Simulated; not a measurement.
What a trial cell of VSe₃ relaxes into

Computed with an electronic-structure code, DFT PBE, scalar-relativistic, plane waves, PAW.

VSe₃ was placed on the Li3N structure type (P6/mmm, No. 191), with V in place of N, Se in place of Li, at a guessed volume.

The final relaxation ran on this input, with the default PAW datasets:

```yaml
crystal:
  lattice:
    - [4.6760910004, 0.0, 0.0]
    - [-2.3380455002, 4.0496135968, 0.0]
    - [0.0, 0.0, 4.7361217638]
  atoms:
    - { symbol: V, position: [0.0, 0.0, 0.0], spin: 0.34 }
    - { symbol: Se, position: [0.0, 0.0, 0.5] }
    - { symbol: Se, position: [0.3333333333, 0.6666666667, 0.0] }
    - { symbol: Se, position: [0.6666666667, 0.3333333333, 0.0] }
basis:
  ecutwfc: 420
kpoints:
  mp_grid: { grid: [12, 12, 10] }
hamiltonian:
  xc: pbe
scf:
  occupations: { method: gaussian, width: 0.1 }
output:
  forces: true
  stress: true
  eigenvalues: true
  populations: true
magnetization:
  spin_polarized: true
relax:
  adjacent_minimum: "off"
  f_tol: 0.01
  max_steps: 80
  cell: { stress_tol: 0.05 }
```

Launched as:

```bash
dft run input.yaml --threads 1 --pin off --max-ram 2560MiB --backend cpu --events-out ev --progress --plain --runs-dir out
```

Time: 7.6 min on 1 thread of Arm Neoverse N1, on a shared host, peak memory 0.77 GiB.

End of the output:

```
SCF converged after 7 iterations
Magnetization:  0.0000 μB (30.5000 up, 30.5000 down)
Absolute magnetization: 0.0000 μB (∫|ρ↑−ρ↓|, with the PAW one-centre terms)
Spin contamination: 0.0000 ħ² per cell (⟨S²⟩ above its minimum at these occupations)
Per-site moments (μB) at R_I (Å): [(-0.000001, 0.972641), (0.000000, 0.972641), (0.000000, 1.116407), (0.000000, 1.116407)]
Free energy (F): -19319.922942 eV
Harris-Foulkes:  -19319.922942 eV  (|F-HF|=7.28e-12)
Internal energy: -19319.901887 eV  (E = F + TS)
E sigma→0 (E₀):  -19319.912415 eV
Entropy (-TS):   -0.021055 eV (-5.264 meV/atom)
Fermi energy:    8.911548 eV
--- Per-component energies (eV) ---
  E_band       = -1371.036631
  E_kinetic    = 689.133307
  E_local      = -8856.898898  (includes V_loc(G=0)·N_el)
  E_nonlocal   = -1830.797688
  E_hartree    = 4314.367510
  E_xc         = -441.748101
  E_vxc        = -458.170830  (∫ρ·V_xc dr)
  E_paw        = -6847.633290  (= ΣΔE_a)
  E_vpaw       = 456.963867  (= ΣTr[D̂ρ^β])
  E_aug_tail   = -0.001501  (compensation charges beyond the density's cutoff)
  E_ewald      = -6346.323225
  E_smearing   = -0.021055  (= −TS)
  E_closure    =  0.000000  (closes the sum)
  Σ components = -19319.922942   (vs F -19319.922942, Δ=0.00e0)
--- Forces (eV/Å), atoms counted from 1 ---
  atom   1  V      0.00000000     0.00000000     0.00000000
  atom   2  Se     0.00000000     0.00000000     0.00000000
  atom   3  Se     0.00000000     0.00000000     0.00000000
  atom   4  Se     0.00000000     0.00000000     0.00000000
  max |Σ_I F_I| component: 3.42e-30 eV/Å
--- Stress (GPa, compression-positive) ---
       -0.008628       0.000000       0.000000
        0.000000      -0.008628       0.000000
        0.000000       0.000000      -0.002300
  P = ⅓ Tr σ = -0.0065 GPa (-0.065 kbar)
  k-point 0 ↑: bands = ["-55.8100", "-39.0496", "-39.0496", "-39.0357", "-39.0357", "-38.9182", "-38.9182", "-38.9107", "-38.9107", "-38.8847", "-38.8677", "-38.5028", "-38.5028", "-38.4863", "-38.4754", "-38.4754", "-29.8431", "-29.5555", "-29.5555", "-6.1167", "-3.5100", "-1.5341", "3.6113", "3.6113", "4.6097", "6.5156", "6.5156", "8.3998", "8.5571", "8.5571", "9.5188", "9.5471", "9.6508", "9.6508", "10.7286", "10.7286", "13.1501"]
  k-point 1 ↑: bands = ["-55.8100", "-39.0496", "-39.0496", "-39.0357", "-39.0357", "-38.9182", "-38.9182", "-38.9107", "-38.9107", "-38.8847", "-38.8677", "-38.5028", "-38.5028", "-38.4867", "-38.4754", "-38.4754", "-29.8426", "-29.5554", "-29.5554", "-6.0984", "-3.5091", "-1.5315", "3.6158", "3.6158", "4.5695", "6.5183", "6.5183", "7.9434", "8.4474", "8.4474", "9.4789", "9.7789", "9.7789", "9.8900", "10.7297", "10.7297", "13.3243"]
  k-point 2 ↑: bands = ["-55.8099", "-39.0496", "-39.0496", "-39.0357", "-39.0357", "-38.9182", "-38.9182", "-38.9107", "-38.9107", "-38.8847", "-38.8677", "-38.5028", "-38.5028", "-38.4879", "-38.4754", "-38.4754", "-29.8412", "-29.5553", "-29.5553", "-6.0497", "-3.5078", "-1.5245", "3.6277", "3.6277", "4.4803", "6.5255", "6.5255", "7.1751", "8.2298", "8.2298", "9.3775", "10.0445", "10.0445", "10.3547", "10.7327", "10.7327", "13.8477"]
  k-point 113 ↓: bands = ["-55.8098", "-39.0582", "-39.0431", "-39.0431", "-39.0266", "-38.9190", "-38.9144", "-38.9144", "-38.9099", "-38.8757", "-38.8757", "-38.5028", "-38.5028", "-38.4909", "-38.4755", "-38.4755", "-29.8374", "-29.5573", "-29.5573", "-4.1930", "-4.1930", "-3.3583", "2.1684", "4.8071", "4.9505", "4.9505", "6.6811", "6.6811", "8.8170", "8.8170", "9.9712", "9.9712", "10.3649", "10.3649", "11.2705", "11.8947", "14.9949"]
--- Relaxed structure (4 steps of the walk, 4 accepted, 1 SCFs on fresh bases) ---
  F+E_penalty+E_count = -19319.92294220 eV   max|allowed force component| = 9.252e-17 eV/Å   (the final SCF, on the basis selected at the relaxed cell)
  cell:  # Å, volume = 89.7444 Å³
    - [4.687692, 0.000000, 0.000000]
    - [-2.343846, 4.059661, 0.000000]
    - [0.000000, 0.000000, 4.715835]
  atoms:
    - { symbol: V, position: [0.000000, 0.000000, 0.000000] }
    - { symbol: Se, position: [0.000000, 0.000000, 0.500000] }
    - { symbol: Se, position: [0.333333, 0.666667, 0.000000] }
    - { symbol: Se, position: [0.666667, 0.333333, 0.000000] }
--- Löwdin populations: 4 sites ---
  site symbol q [e]    m [muB]
     0      V     12.3837     0.0000
     1     Se     16.1884     0.0000
     2     Se     16.0957     0.0000
     3     Se     16.0957     0.0000
  spilling = 0.003878 (of n_electrons = 61.000000)
```

Absolute energies hang on the potentials; compare differences alone.

The result has space group P6/mmm (No. 191). V is coordinated by 2 Se at 2.36 Å and 6 Se at 2.71 Å; around Se on Wyckoff site b (1 atom of the primitive cell) lie 2 V at 2.36 Å; around Se on Wyckoff site c (2 atoms of the primitive cell) lie 3 V at 2.71 Å and 3 Se at 2.71 Å.

Against the elements it lies at -0.07 eV/atom. The zero of energy is the elements' standard structures at the same level; no fitted shifts are applied.

For metals, differences of a few meV/atom aren't resolved.

A structure relaxed within its symmetry needn't be a true minimum.